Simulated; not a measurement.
## Relaxing Rb₅BeRu

Computed with an electronic-structure code, DFT PBE, scalar-relativistic, plane waves, PAW. Cutoff 420 eV, Γ-centred k mesh, Gaussian smearing, no spin polarisation in the final step.

Rb₅BeRu was placed on the sites of a reported YbGa5Co cell (P4/mmm, No. 123), with Be in place of Yb, Ru in place of Co, Rb in place of Ga, at a guessed volume.

```
CELL_PARAMETERS angstrom
5.16897 0.00000 0.00000
0.00000 5.16897 0.00000
0.00000 0.00000 8.29873
ATOMIC_POSITIONS crystal
Rb 0.50000 0.50000 0.00000
Rb 0.50000 0.00000 0.30735
Rb 0.00000 0.50000 0.30735
Rb 0.50000 0.00000 0.69265
Rb 0.00000 0.50000 0.69265
Be 0.00000 0.00000 0.00000
Ru 0.00000 0.00000 0.50000
```

Cell and atoms relax at zero pressure; the relaxation can't lower the symmetry of the start. After a coarse first stage the cell is made exact in the group found at 0.06 Å.

Energies over the elements count from the elements' standard structures at the same level, with no empirical corrections.

Problem. What does it relax into?

Solution. It keeps P4/mmm (No. 123). Conventional cell: a = 5.811 Å, c = 10.472 Å. Rb on Wyckoff site c (1 atom of the primitive cell) has 4 Be at 4.11 Å and 8 Rb at 4.39 Å; Rb on Wyckoff site i (4 atoms of the primitive cell) is coordinated by 2 Ru at 3.50 Å, 5 Rb at 3.90–4.11 Å, 2 Be at 4.39 Å and 2 Rb at 4.39 Å; around Be lie 4 Rb at 4.11 Å and 8 Rb at 4.39 Å (next Ru at 5.24 Å); around Ru lie 8 Rb at 3.50 Å.

```xyz
7
Lattice="5.8107 0.0000 0.0000 0.0000 5.8107 0.0000 0.0000 0.0000 10.4719" Properties=species:S:1:pos:R:3 pbc="T T T"
Rb    2.9054    2.9054    0.0000
Rb    2.9054    0.0000    3.2883
Rb    0.0000    2.9054    3.2883
Rb    2.9054    0.0000    7.1836
Rb    0.0000    2.9054    7.1836
Be    0.0000    0.0000    0.0000
Ru    0.0000    0.0000    5.2360
```

Problem. What are its volume, energy, density and gap?

Solution. The volume per atom is 50.51 Å³, the density is 2.52 g/cm³ and the energy over the elements is 1.08 eV/atom. The gap on the 8×8×4 mesh is 0 eV (a metal).

The final run used a 8×8×4 mesh on its 7-atom cell and 0.10 eV smearing. For metals, differences of a few meV/atom aren't resolved. A structure relaxed within its symmetry needn't be a true minimum.

Cost: 4 runs of about 5.7 core-minutes in all, on Arm Neoverse V1 (shared hosts).